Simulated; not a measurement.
**Notes on CdI2**

```yaml
crystal:
  lattice:
    - [2.17422, 3.76586, 0.00000]
    - [-2.17422, 3.76586, 0.00000]
    - [0.00000, 0.00000, 13.70659]
  atoms:
    - { symbol: I, position: [0.33330, 0.33340, 0.00000] }
    - { symbol: I, position: [0.66660, 0.66670, 0.50000] }
    - { symbol: Cd, position: [0.33330, 0.33340, 0.37500] }
    - { symbol: Cd, position: [0.66660, 0.66670, 0.87500] }
    - { symbol: I, position: [0.00000, 0.00000, 0.25000] }
    - { symbol: I, position: [0.00000, 0.00000, 0.75000] }
```

The numbers come from plane-wave PAW DFT: LDA, no spin polarisation, 420 eV, 7×7×2 Γ-centred k points, gaussian occupations (width 0.0139 eV). Nothing was relaxed.

Describe some of the short contacts.

I–Cd at 3.04 Å: least valence density 0.22 e/Å³ and ELF 0.21 there. Both are smooth PAW fields, read partly inside the augmentation spheres.

Metal or insulator? Give the gap.

The gap is 2.00 eV, indirect (the least direct gap found is 2.03 eV). A semilocal functional usually gives too small a gap.

What is the formation energy?

-0.50 eV an atom against the elements' usual phases (free molecules for gases, crystals otherwise, with no correction for O₂ or N₂), so it is bound against them; other compounds may still compete. Relaxing would lower it.

Is the cell too large or too small?

The pressure is -3.2 GPa (compression positive), so with the atoms held at these fractions the cell would first shrink.

Give the Bader charges.

Bader charges in e: Cd +0.72, I -0.36. In the mean Cd gives up most and I takes most.

Origin: a known structure type with other elements, at an estimated volume, so it need not be a known compound. Caveats: no spin-orbit coupling, which can shift this gap by tenths of an eV.

Timing: the run behind this (6 atoms in its input) needed 1.8 min (wall time) on one thread (processor not recorded). The program was a development build.
